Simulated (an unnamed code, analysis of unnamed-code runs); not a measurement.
# Reproducing a measured local vibrational mode: Zn vacancy with two H in ZnO

Subject: Zn vacancy with two H in ZnO. Wanted: its local vibrational mode, in one set-up (r2SCAN, 72-site cell, r2SCAN lattice, 500 eV, k: the single point 1/4 1/4 1/4). The model is a cell of 72 host atoms with 1 Zn taken out and 2 H put in. The frequencies come from force constants among the defect atom and its neighbours, with the masses of the isotopes named. A meta-GGA costs about twice a GGA and mends lattice constants and part of the gap.

What was measured. Upper O-H stretch: 3349.6 cm⁻¹ at 9 K, by FTIR absorption (quoted in “Hydrogen-related defects in hydrothermally grown ZnO studied by Fourier Transform Infrared Spectroscopy”, 2010, Halvard Haug, quoting earlier work (2003)). Lower O-H stretch: 3312.2 cm⁻¹ at 9 K, by FTIR absorption (quoted in “Hydrogen-related defects in hydrothermally grown ZnO studied by Fourier Transform Infrared Spectroscopy”, 2010, Halvard Haug, quoting earlier work (2003)).

Program: the unnamed code. Level of theory: plane-wave PAW DFT, r2SCAN; relaxation of all atoms of a defect supercell. Results are calculated unless marked as measured.

## Step 1: The starting structure

The cell holds 73 atoms: 35 Zn, 36 O and 2 H. Cell: a = 9.706 Å, b = 9.706 Å, c = 10.422 Å, α = 90.0°, β = 90.0°, γ = 120.0°. It derives from ZnO (space group P6_3mc). Nearest the centre at fractional (0.556, 0.444, 0.500): H72 at 0.98 Å, H73 at 0.99 Å, O36 at 1.97 Å, O28 at 1.97 Å, O59 at 1.97 Å, O38 at 1.98 Å, Zn33 at 3.21 Å, Zn25 at 3.21 Å.

The host's primitive cell comes from a first run (plane-wave PAW DFT, r2SCAN; relaxation of the host's cell and atoms): vectors of 3.235, 3.235 and 5.211 Å. That is 11.81 Å³ an atom, 0.8 % under the diffraction cell's volume. The supercell is built on it.

## Step 2: Relaxation, charge 0

Every later number rests on the structure around the defect, so the atoms are relaxed at the host's lattice first.

File relax/input.yaml:

```yaml
relax:
  f_tol: 0.01
  max_steps: 80
  random_displacement: { amplitude: 0.02, seed: 258 }
crystal:
  lattice:
    - [9.70585877, 0.0, 0.0]
    - [-4.85292939, 8.40552026, 0.0]
    - [0.0, 0.0, 10.42205781]
  atoms:
    - { symbol: Zn, position: [0.111111111, 0.222222222, 0.249833671] }
    - { symbol: Zn, position: [0.222222222, 0.111111111, -0.000166329] }
    - { symbol: O, position: [0.222222222, 0.111111111, 0.189671329] }
    - { symbol: O, position: [0.111111111, 0.222222222, 0.439671329] }
    - { symbol: Zn, position: [0.111111111, 0.222222222, 0.749833671] }
    - { symbol: Zn, position: [0.222222222, 0.111111111, 0.499833671] }
    - { symbol: O, position: [0.222222222, 0.111111111, 0.689671329] }
    - { symbol: O, position: [0.111111111, 0.222222222, 0.939671329] }
    - { symbol: Zn, position: [0.111111111, 0.555555556, 0.249833671] }
    - { symbol: Zn, position: [0.222222222, 0.444444444, -0.000166329] }
    - { symbol: O, position: [0.222222222, 0.444444444, 0.189671329] }
    - { symbol: O, position: [0.111111111, 0.555555556, 0.439671329] }
    - { symbol: Zn, position: [0.111111111, 0.555555556, 0.749833671] }
    - { symbol: Zn, position: [0.222222222, 0.444444444, 0.499833671] }
    - { symbol: O, position: [0.222222222, 0.444444444, 0.689671329] }
    - { symbol: O, position: [0.111111111, 0.555555556, 0.939671329] }
    - { symbol: Zn, position: [0.111111111, 0.888888889, 0.249833671] }
    - { symbol: Zn, position: [0.222222222, 0.777777778, -0.000166329] }
    - { symbol: O, position: [0.222222222, 0.777777778, 0.189671329] }
    - { symbol: O, position: [0.111111111, 0.888888889, 0.439671329] }
    - { symbol: Zn, position: [0.111111111, 0.888888889, 0.749833671] }
    - { symbol: Zn, position: [0.222222222, 0.777777778, 0.499833671] }
    - { symbol: O, position: [0.222222222, 0.777777778, 0.689671329] }
    - { symbol: O, position: [0.111111111, 0.888888889, 0.939671329] }
    - { symbol: Zn, position: [0.444444444, 0.222222222, 0.249833671] }
    - { symbol: Zn, position: [0.555555556, 0.111111111, -0.000166329] }
    - { symbol: O, position: [0.555555556, 0.111111111, 0.189671329] }
    - { symbol: O, position: [0.444444444, 0.222222222, 0.439671329] }
    - { symbol: Zn, position: [0.444444444, 0.222222222, 0.749833671] }
    - { symbol: Zn, position: [0.555555556, 0.111111111, 0.499833671] }
    - { symbol: O, position: [0.555555556, 0.111111111, 0.689671329] }
    - { symbol: O, position: [0.444444444, 0.222222222, 0.939671329] }
    - { symbol: Zn, position: [0.444444444, 0.555555556, 0.249833671] }
    - { symbol: Zn, position: [0.555555556, 0.444444444, -0.000166329] }
    - { symbol: O, position: [0.555555556, 0.444444444, 0.189671329] }
    - { symbol: O, position: [0.444444444, 0.555555556, 0.439671329] }
    - { symbol: Zn, position: [0.444444444, 0.555555556, 0.749833671] }
    - { symbol: O, position: [0.555555556, 0.444444444, 0.689671329] }
    - { symbol: O, position: [0.444444444, 0.555555556, 0.939671329] }
    - { symbol: Zn, position: [0.444444444, 0.888888889, 0.249833671] }
    - { symbol: Zn, position: [0.555555556, 0.777777778, -0.000166329] }
    - { symbol: O, position: [0.555555556, 0.777777778, 0.189671329] }
    - { symbol: O, position: [0.444444444, 0.888888889, 0.439671329] }
    - { symbol: Zn, position: [0.444444444, 0.888888889, 0.749833671] }
    - { symbol: Zn, position: [0.555555556, 0.777777778, 0.499833671] }
    - { symbol: O, position: [0.555555556, 0.777777778, 0.689671329] }
    - { symbol: O, position: [0.444444444, 0.888888889, 0.939671329] }
    - { symbol: Zn, position: [0.777777778, 0.222222222, 0.249833671] }
    - { symbol: Zn, position: [0.888888889, 0.111111111, -0.000166329] }
    - { symbol: O, position: [0.888888889, 0.111111111, 0.189671329] }
    - { symbol: O, position: [0.777777778, 0.222222222, 0.439671329] }
    - { symbol: Zn, position: [0.777777778, 0.222222222, 0.749833671] }
    - { symbol: Zn, position: [0.888888889, 0.111111111, 0.499833671] }
    - { symbol: O, position: [0.888888889, 0.111111111, 0.689671329] }
    - { symbol: O, position: [0.777777778, 0.222222222, 0.939671329] }
    - { symbol: Zn, position: [0.777777778, 0.555555556, 0.249833671] }
    - { symbol: Zn, position: [0.888888889, 0.444444444, -0.000166329] }
    - { symbol: O, position: [0.888888889, 0.444444444, 0.189671329] }
    - { symbol: O, position: [0.777777778, 0.555555556, 0.439671329] }
    - { symbol: Zn, position: [0.777777778, 0.555555556, 0.749833671] }
    - { symbol: Zn, position: [0.888888889, 0.444444444, 0.499833671] }
    - { symbol: O, position: [0.888888889, 0.444444444, 0.689671329] }
    - { symbol: O, position: [0.777777778, 0.555555556, 0.939671329] }
    - { symbol: Zn, position: [0.777777778, 0.888888889, 0.249833671] }
    - { symbol: Zn, position: [0.888888889, 0.777777778, -0.000166329] }
    - { symbol: O, position: [0.888888889, 0.777777778, 0.189671329] }
    - { symbol: O, position: [0.777777778, 0.888888889, 0.439671329] }
    - { symbol: Zn, position: [0.777777778, 0.888888889, 0.749833671] }
    - { symbol: Zn, position: [0.888888889, 0.777777778, 0.499833671] }
    - { symbol: O, position: [0.888888889, 0.777777778, 0.689671329] }
    - { symbol: O, position: [0.777777778, 0.888888889, 0.939671329] }
    - { symbol: H, position: [0.555555999, 0.444444001, 0.594250671] }
    - { symbol: H, position: [0.500030999, 0.333395001, 0.469602671] }
basis:
  ecutwfc: 500
  xc_grid: 2
hamiltonian:
  xc: r2scan
kpoints:
  mp_grid: { grid: [1, 1, 1], shift: [0.25, 0.25, 0.25] }
scf:
  occupations: { method: fermi_dirac, width: 0.01 }
  max_iter: 120
output:
  forces: true
checkpoint:
  write: "../relax.run"
  compress: false
  write_wavefunctions: true
  write_every: 100000
```

Command:

```sh
$ dft run input.yaml --threads 4 --pin off --max-ram 14131MiB --backend cpu --events-out ev --progress --plain --runs-dir out
```

Numbers of over 12 decimals in the logs are rounded to 6 here.

Output:

```text
[... repeated set-up lines and file paths are left out, and long positions are rounded to six places ...]
Engine: dft, aarch64-unknown-linux-gnu
Pseudopotentials: kind: paw
Pseudopotential: Zn, paw, valence charge 12, recommended cutoff 500 eV (meta_gga), Zn.paw
Pseudopotential: O, paw, valence charge 6, recommended cutoff 500 eV (meta_gga), O.paw
Pseudopotential: H, paw, valence charge 1, recommended cutoff 500 eV (meta_gga), H.paw
Functional definition: r2SCAN
  parameter k0 = 0.174
  parameter k1 = 0.065
  parameter a1 = 4.9479
  exchange = r2scan_x(k0 = k0, k1 = k1, a1 = a1)
  correlation = r2scan_c
Crystal: 73 atoms, lattice volume = 850.261 Å³
Basis set: ecut = 500 eV, 21585 PW (Γ), exchange–correlation on 144×144×160 points (8 copies of the dense FFT grid, shifted against one another)
Bands: 392, of which v1, the nominal top of the filled ones, is band 319 counted from 1 (318 counted from 0)
Symmetry: 1 space group operations
k-points: 1
Non-local potential: Zn, projectors of the file, l = 0: 2, l = 1: 2, l = 2: 3, l = 3: 1
Non-local potential: O, projectors of the file, l = 0: 2, l = 1: 2, l = 2: 1
Non-local potential: H, projectors of the file, l = 0: 2, l = 1: 1
PAW form: soft (Blöchl's): semilocal exchange-correlation on the pseudo side does not see the compensation charge
PAW frozen core: Zn, regenerated for the run's functional (the file was generated under x = pbe(κ = 0.804, μ = 0.219515), c = pbe(β = 0.066725))
PAW frozen core: O, regenerated for the run's functional (the file was generated under x = pbe(κ = 0.804, μ = 0.219515), c = pbe(β = 0.066725))
PAW one-centre angular grid: Zn, 590 points (default); XC on 261 of its mesh's 2673 points in the sphere
PAW one-centre angular grid: O, 302 points (default); XC on 160 Gauss nodes
PAW one-centre angular grid: H, 302 points (default); XC on 160 Gauss nodes
Initial density: superposition of atomic densities (neutral atoms: chi_scale 0, normalization atom), corrected by the library's trained network
Initial wavefunctions: pseudopotential atomic-orbital guess
Functional: x = r2scan, c = r2scan; τ floored in thin density (d = 2e-4 eV/Å³)
SCF iter   1: F=—  HF=-136921.898840 eV  |F-HF|=—  |Δ(HF+E_count)|=         —  Δρ=1.98e-2  dr2=1.63e0  dr2_τ=1.84e0  ethr=1.77e-3  ⟨swp⟩=6.0  Hψ=1633  notcnv=0  defer=5
preconditioner: auto → Resta (q_TF=auto, 2.601 Å⁻¹)  ε∞=6.5  [insulator: Δε(μ)=2.594 eV  Ē_g=13.772 eV  σ=0.010 eV  W_gap=1.00  n_scr=242 (ndim 8)  ℏωp=32.2 eV  f_vac=0.037  D(μ)=0.00/eV (n_scr^D=0)  ε∞_Penn≈6.5]
SCF iter   2: F=—  HF=-136922.264944 eV  |F-HF|=—  |Δ(HF+E_count)|=   3.66e-1  Δρ=4.90e-3  dr2=1.75e-1  dr2_τ=1.20e-2  ethr=2.56e-4  ⟨swp⟩=2.0  Hψ=739  notcnv=0  defer=67
SCF iter   3: F=—  HF=-136922.216469 eV  |F-HF|=—  |Δ(HF+E_count)|=   4.85e-2  Δρ=4.68e-3  dr2=9.90e-2  dr2_τ=3.60e-3  ethr=2.74e-5  ⟨swp⟩=2.0  Hψ=612  notcnv=0  defer=67
SCF iter   4: F=—  HF=-136922.195223 eV  |F-HF|=—  |Δ(HF+E_count)|=   2.12e-2  Δρ=5.45e-4  dr2=2.79e-3  dr2_τ=4.20e-4  ethr=1.55e-5  ⟨swp⟩=2.0  Hψ=614  notcnv=0  defer=67
SCF iter   5: F=—  HF=-136922.196500 eV  |F-HF|=—  |Δ(HF+E_count)|=   1.28e-3  Δρ=3.00e-4  dr2=8.03e-4  dr2_τ=5.20e-5  ethr=4.37e-7  ⟨swp⟩=2.0  Hψ=610  notcnv=0  defer=67
SCF iter   6: F=—  HF=-136922.197509 eV  |F-HF|=—  |Δ(HF+E_count)|=   1.01e-3  Δρ=2.63e-4  dr2=5.51e-4  dr2_τ=7.09e-5  ethr=1.26e-7  ⟨swp⟩=2.0  Hψ=644  notcnv=0  defer=67
SCF iter   7: F=—  HF=-136922.197382 eV  |F-HF|=—  |Δ(HF+E_count)|=   1.27e-4  Δρ=4.08e-5  dr2=2.07e-5  dr2_τ=6.03e-7  ethr=8.63e-8  ⟨swp⟩=2.0  Hψ=643  notcnv=0  defer=67
SCF iter   8: F=—  HF=-136922.197400 eV  |F-HF|=—  |Δ(HF+E_count)|=   1.85e-5  Δρ=3.31e-5  dr2=6.92e-6  dr2_τ=1.98e-7  ethr=3.24e-9  ⟨swp⟩=3.0  Hψ=674  notcnv=0  defer=67
SCF iter   9: F=-136922.197396 eV  HF=-136922.197398 eV  |F-HF|=1.28e-6  |Δ(HF+E_count)|=   2.80e-6  Δρ=1.32e-5  dr2=1.62e-6  dr2_τ=4.28e-8  ethr=3.92e-10  ⟨swp⟩=5.0  Hψ=1524  notcnv=0
SCF 1 converged in 9 iterations: F = -136922.197396 eV  dr2 = 1.62e-6
  greatest PAW one-centre occupation: 0.987 electrons in one spin orbital (limit 2), on the Zn atom at site 29 (counted from 0), in its partial waves of l = 2
relax step   1: F+E_penalty+E_count = -136922.19739625 eV  Δ(F+E_penalty+E_count) = +0.000e0 eV  max|allowed force component| = 1.265e0 eV/Å  Δτ_max = 0.0000 Å  (9 SCF iters, dr2 threshold 2.50e-6 eV, accepted)
[... the SCF cycles and remarks between the steps are left out from here to the last step ...]
relax step   2: F+E_penalty+E_count = -136922.79320334 eV  Δ(F+E_penalty+E_count) = -5.958e-1 eV  max|allowed force component| = 9.449e-1 eV/Å  Δτ_max = 0.1962 Å  (7 SCF iters, dr2 threshold 1.00e-4 eV, accepted)
relax step   3: F+E_penalty+E_count = -136923.01707831 eV  Δ(F+E_penalty+E_count) = -2.239e-1 eV  max|allowed force component| = 5.323e-1 eV/Å  Δτ_max = 0.0631 Å  (7 SCF iters, dr2 threshold 5.58e-5 eV, accepted)
relax step   4: F+E_penalty+E_count = -136923.03949924 eV  Δ(F+E_penalty+E_count) = -2.242e-2 eV  max|allowed force component| = 8.244e-2 eV/Å  Δτ_max = 0.0351 Å  (5 SCF iters, dr2 threshold 8.99e-5 eV, accepted)
relax step   5: F+E_penalty+E_count = -136923.04039603 eV  Δ(F+E_penalty+E_count) = -8.968e-4 eV  max|allowed force component| = 1.338e-2 eV/Å  Δτ_max = 0.0079 Å  (7 SCF iters, dr2 threshold 4.25e-7 eV, accepted)
SCF iter   1: F=—  HF=-136923.039373 eV  |F-HF|=—  |Δ(HF+E_count)|=         —  Δρ=6.02e-4  dr2=1.32e-3  dr2_τ=5.31e-3  ethr=2.09e-6  ⟨swp⟩=6.0  Hψ=1088  notcnv=0  defer=67
SCF iter   2: F=—  HF=-136923.039868 eV  |F-HF|=—  |Δ(HF+E_count)|=   4.96e-4  Δρ=2.93e-4  dr2=2.63e-4  dr2_τ=1.19e-5  ethr=2.07e-7  ⟨swp⟩=2.0  Hψ=721  notcnv=0  defer=67
SCF iter   3: F=—  HF=-136923.039868 eV  |F-HF|=—  |Δ(HF+E_count)|=   8.20e-7  Δρ=4.03e-5  dr2=8.19e-6  dr2_τ=1.68e-6  ethr=4.13e-8  ⟨swp⟩=2.0  Hψ=593  notcnv=0  defer=67
SCF iter   4: F=—  HF=-136923.040540 eV  |F-HF|=—  |Δ(HF+E_count)|=   6.72e-4  Δρ=2.27e-5  dr2=3.28e-6  dr2_τ=5.07e-7  ethr=1.28e-9  ⟨swp⟩=3.0  Hψ=655  notcnv=0  defer=67
SCF iter   5: F=—  HF=-136923.040540 eV  |F-HF|=—  |Δ(HF+E_count)|=   2.66e-8  Δρ=6.92e-6  dr2=4.61e-7  dr2_τ=3.01e-8  ethr=5.14e-10  ⟨swp⟩=2.0  Hψ=644  notcnv=0  defer=67
SCF iter   6: F=-136923.040540 eV  HF=-136923.040540 eV  |F-HF|=4.95e-8  |Δ(HF+E_count)|=   4.18e-8  Δρ=2.97e-6  dr2=8.57e-8  dr2_τ=2.21e-9  ethr=1.57e-11  ⟨swp⟩=5.0  Hψ=1537  notcnv=0
SCF 6 converged in 6 iterations: F = -136923.040540 eV  dr2 = 8.57e-8
relax step   6: F+E_penalty+E_count = -136923.04053961 eV  Δ(F+E_penalty+E_count) = -1.436e-4 eV  max|allowed force component| = 4.812e-3 eV/Å  Δτ_max = 0.0041 Å  (6 SCF iters, accepted)
NSCF: frozen V_eff on 1 k-points
the band table was solved once a step of the walk had ended and its energy, with any forces and stress, was formed, with the checks that follow a solve (1333 applications of the Hamiltonian). They found nothing against the state; [...]
iter 1 solved again at ethr=1.34e-11 eV; its pass at ethr=3.10e-3 eV (dr2=8.57e-8 eV) is discarded
SCF iter   1: F=—  HF=-136923.040540 eV  |F-HF|=—  |Δ(HF+E_count)|=         —  Δρ=2.97e-6  dr2=8.57e-8  dr2_τ=2.21e-9  ethr=1.34e-11  ⟨swp⟩=1.0  Hψ=1088  notcnv=0
SCF iter   2: F=-136923.040540 eV  HF=-136923.040540 eV  |F-HF|=3.52e-9  |Δ(HF+E_count)|=   8.00e-9  Δρ=1.57e-6  dr2=3.33e-8  dr2_τ=8.36e-10  ethr=1.34e-11  ⟨swp⟩=5.0  Hψ=1339  notcnv=0
SCF 7 converged in 2 iterations: F = -136923.040540 eV  dr2 = 3.33e-8
NSCF: frozen V_eff on 1 k-points
the band table was solved once a step of the walk had ended and its energy, with any forces and stress, was formed, with the checks that follow a solve (1083 applications of the Hamiltonian). They found nothing against the state; [...]
SCF converged after 2 iterations
Free energy (F): -136923.040540 eV
Harris-Foulkes:  -136923.040540 eV  (|F-HF|=3.52e-9)
Internal energy: -136923.040540 eV  (E = F + TS)
E sigma→0 (E₀):  -136923.040540 eV
Fermi energy:    8.038569 eV
--- Per-component energies (eV) ---
  E_band       = 716.528933
  E_kinetic    = 10925.189287
  E_local      = -71597.766623  (includes V_loc(G=0)·N_el)
  E_nonlocal   = 23544.223003
  E_hartree    = 29555.094923
  E_xc         = -6963.567599
  E_vxc        = -5656.580242  (∫ρ·V_xc dr)
  E_paw        = -70667.891132  (= ΣΔE_a)
  E_vpaw       = -15952.832955  (= ΣTr[D̂ρ^β])
  E_aug_tail   = 0.032642  (compensation charges beyond the density's cutoff)
  E_vtau       = 344.071866  (kinetic-family band-sum trace: ∫τ·v_τ [+ j·A + Jᵃ·Aᵃ] dr)
  E_ewald      = -51710.813513
  E_core_change = -7.541529  (= ΣΔE_core)
  E_smearing   = -0.000000  (= −TS)
  E_closure    = -0.000000  (closes the sum)
  Σ components = -136923.040540   (vs F -136923.040540, Δ=0.00e0)
--- Forces (eV/Å), atoms counted from 1 ---
  atom   1  Zn     0.00078505    -0.00255530    -0.00333773
  atom   2  Zn    -0.00073354     0.00355850    -0.00142873
  [... 3 atoms left out ...]
  atom   6  Zn    -0.00207959     0.00137505    -0.00324599
  [... 21 atoms left out ...]
  atom  28  O      0.00117458    -0.00181445    -0.00273456
  atom  29  Zn     0.00010283    -0.00228268    -0.00239468
  atom  30  Zn    -0.00121856     0.00479664    -0.00448395
  [... 5 atoms left out ...]
  atom  36  O      0.00130842     0.00081360    -0.00339004
  atom  37  Zn     0.00049125    -0.00237069    -0.00333126
  atom  38  O      0.00086219     0.00094051    -0.00152032
  [... 20 atoms left out ...]
  atom  59  O      0.00044047    -0.00052085    -0.00299767
  [... 12 atoms left out ...]
  atom  72  H     -0.00023254     0.00332699    -0.00300133
  atom  73  H      0.00058427    -0.00181789    -0.00537600
  max |Σ_I F_I| component: 1.86e-1 eV/Å
--- Band table (eV) ---
  k-point 0: bands = ["-13.9704", "-13.8259", "-12.2283", "-12.1209", [... 384 left out ...] "17.5964", "17.6423", "17.6745", "17.7888"]
--- Relaxed structure (6 steps of the walk, 6 accepted, 0 SCFs on fresh bases) ---
  F+E_penalty+E_count = -136923.04053961 eV   max|allowed force component| = 4.812e-3 eV/Å
  atoms:
    - { symbol: Zn, position: [0.110145, 0.222264, 0.249364] }
    - { symbol: Zn, position: [0.221526, 0.110183, -0.001288] }
    [... 3 atoms left out ...]
    - { symbol: Zn, position: [0.214685, 0.108352, 0.500093] }
    [... 21 atoms left out ...]
    - { symbol: O, position: [0.443771, 0.219075, 0.434824] }
    - { symbol: Zn, position: [0.443365, 0.220620, 0.749226] }
    - { symbol: Zn, position: [0.561454, 0.107754, 0.500365] }
    [... 5 atoms left out ...]
    - { symbol: O, position: [0.443788, 0.550272, 0.444523] }
    - { symbol: Zn, position: [0.439102, 0.563269, 0.751251] }
    - { symbol: O, position: [0.559117, 0.452265, 0.691531] }
    [... 20 atoms left out ...]
    - { symbol: O, position: [0.773243, 0.549925, 0.444595] }
    [... 12 atoms left out ...]
    - { symbol: H, position: [0.568440, 0.471885, 0.599124] }
    - { symbol: H, position: [0.502389, 0.333719, 0.449805] }
```

It took 3 min on 4 threads of Arm Neoverse V2, shared host; peak memory 2.8 GiB; 11 min of CPU time.

[end of part 1 of 2]

[Logs are printed without paths, hosts, clocks, repeated set-up lines and the standing remarks that a program may print on its own settings, such as how far it seeks lower states.]

[Hosts, paths, dates, database ids (printed as entryN), source tags and the programs' standing remarks are cut or masked in the printed files.]

[For some hosts the program warned that the k-mesh of the response run may be too coarse for force constants and the static dielectric constant; such warnings are not shown here.]
